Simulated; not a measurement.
The calculation used DFT PBE, scalar-relativistic, plane waves, PAW. All cells share a 420 eV cutoff and Γ-centred k meshes spaced about 0.3 Å⁻¹ or finer (0.25 for metals, 2π included). Collinear spin in cells that started with moments and kept them past the coarse steps, no spin elsewhere.

Temperature and zero-point effects are left out. All come from trial cells, and lower structures may exist.

Question: Order these relaxed structures of HfMoO4 by energy, lowest first, with the energy over the lowest of them.
A.

```
CELL_PARAMETERS angstrom
3.55998 0.00000 0.00000
0.00000 3.55998 0.00000
0.00000 0.00000 5.02116
ATOMIC_POSITIONS crystal
Hf 0.00000 0.00000 0.00000
Mo 0.50000 0.50000 0.50000
O 0.50000 0.00000 0.74553
O 0.00000 0.50000 0.25447
O 0.50000 0.00000 0.25447
O 0.00000 0.50000 0.74553
```

B.

```
CELL_PARAMETERS angstrom
3.21300 0.00000 0.00000
-1.60650 2.78254 0.00000
0.00000 0.00000 10.87538
ATOMIC_POSITIONS crystal
Hf 0.00000 0.00000 0.00000
Mo 0.00000 0.00000 0.50000
O 0.33333 0.66667 0.90914
O 0.66667 0.33333 0.09086
O 0.33333 0.66667 0.41667
O 0.66667 0.33333 0.58333
```

C.

```
CELL_PARAMETERS angstrom
3.37621 -3.38371 0.00000
3.37621 3.38371 0.00000
0.00000 0.00000 3.22345
ATOMIC_POSITIONS crystal
Hf 0.50000 0.50000 0.50000
Mo 0.00000 0.00000 0.00000
O 0.81262 0.18738 0.50000
O 0.30155 0.30155 0.00000
O 0.69845 0.69845 0.00000
O 0.18738 0.81262 0.50000
```

Answer: C (0 meV/atom), A (56 meV/atom), B (171 meV/atom). Forms: C Hf and Mo ordered on rutile sites, Cmmm, moments up to 1.1 μB; A Hf and Mo ordered on fluorite sites, P4/mmm, moments up to 1.3 μB; B Hf and Mo ordered on cadmium iodide sites, P-3m1, moments up to 1.2 μB. Counting O atoms around Hf and Mo (those within 1.25 times the shortest such distance or 1.15 times the sum of covalent radii): C has Hf 6, Mo 6; A has Hf 8, Mo 8; B has Hf 6, Mo 6.

Weakly bound directions are ill-defined at this level, which has no dispersion term (P-3m1), and this can change margins and order among such cells. Spin–orbit coupling, which can matter for Hf, is left out. Another magnetic order may lie lower. Cells relaxed within their symmetry can be saddle points. Some types were kept out of the candidates beforehand, so the set may lack a known form.

Cost: 6 of the runs behind this (inputs of 6 atoms; 1 unconverged or failed) lasted 45 s to 5.2 min of wall time each (median 3.2 min), on one thread of Intel Xeon at 2.5 GHz (Skylake/Cascade Lake). Launch command: `dft run input.yaml --threads 1 --pin off --max-ram 2560MiB --backend cpu --events-out ev --progress --plain --runs-dir out`. The hosts were shared, so the times are rough. The program was a development build.
